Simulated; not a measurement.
## Computed Hubbard U of ThSi2Rh2 under several protocols (linear response)

```
CELL_PARAMETERS angstrom
-2.03981 2.03981 5.03204
2.03981 -2.03981 5.03204
2.03981 2.03981 -5.03204
ATOMIC_POSITIONS crystal
Th 0.00000 0.00000 0.00000
Rh 0.75000 0.25000 0.50000
Rh 0.25000 0.75000 0.50000
Si 0.37944 0.37944 0.00000
Si 0.62056 0.62056 0.00000
```

Plane waves and PAW, scalar-relativistic (no spin–orbit coupling), 8×8×8 or 9×9×9 k-mesh, space group I4/mmm; spin: none. U acts on the Th 5f shell and is computed by perturbation theory on the q mesh given, once or until it repeats.

Q: What U results, and how much does the protocol matter?

A: 
| k-mesh | functional | mode | start | q mesh | projectors | cutoff (eV) | U (eV) | occupation in the last response cycle | gap with U |
| --- | --- | --- | --- | --- | --- | --- | --- | --- | --- |
| 8×8×8 | PBE | one shot | U = 0 | 2×2×2 | all electron orthogonalised atomic | 420 | Th 5f: 2.06 | 0.56 | zero (metallic on this mesh) |
| 8×8×8 | PBE | self-consistent | U = 0 | 2×2×2 | all electron orthogonalised atomic | 420 | Th 5f: 1.86 | 0.43 | zero (metallic on this mesh) |
| 9×9×9 | PBE | one shot | U = 0 | 3×3×3 | all electron orthogonalised atomic | 420 | Th 5f: 2.13 | 0.55 | zero (metallic on this mesh) |
| 8×8×8 | PBEsol | one shot | U = 0 | 2×2×2 | all electron orthogonalised atomic | 420 | Th 5f: 2.06 | 0.56 | zero (metallic on this mesh) |
| 8×8×8 | PBE | one shot | U = 0 | 2×2×2 | orthogonalised atomic | 420 | Th 5f: 1.89 | 0.61 | zero (metallic on this mesh) |

U is the difference of the inverse responses of the shell's occupation to a shift of its level, χ0⁻¹ − χ⁻¹. For the run that gives 1.89 eV: 1/(-0.275) − 1/(-0.181) = -3.64 + 5.52 = 1.88 eV (rounding, and the run's inverting the responses of all sites together, shift the last digit). χ0 is the response at fixed potentials; the self-consistent χ is smaller in size, because the electrons' repulsion opposes the change. With all else alike, changing the projectors from all electron orthogonalised atomic to orthogonalised atomic moves U by -0.17 eV; changing the functional from PBE to PBEsol leaves U the same to 0.01 eV; changing the mode from one shot to self-consistent moves U by -0.20 eV.

Caveats: a shell that carries U holds about half an electron or less, so its U is sensitive to the projectors and mainly moves empty levels; filled bands differ between k-points; the cell was built from a structure type's sites at the measured volume; the q mesh was changed only together with the k-mesh, which moved U by 0.07 eV.

Timing: 5 timed runs behind this (inputs of 5 atoms) took 34 s to 2.1 min of wall time each (median 35 s), on 8 threads of Arm Neoverse V2. Launch command: `dft run input.yaml --threads 8 --pin off --max-ram 12288MiB --backend cpu --events-out ev --progress --plain --runs-dir out`. The hosts were shared, and the program was a development build.
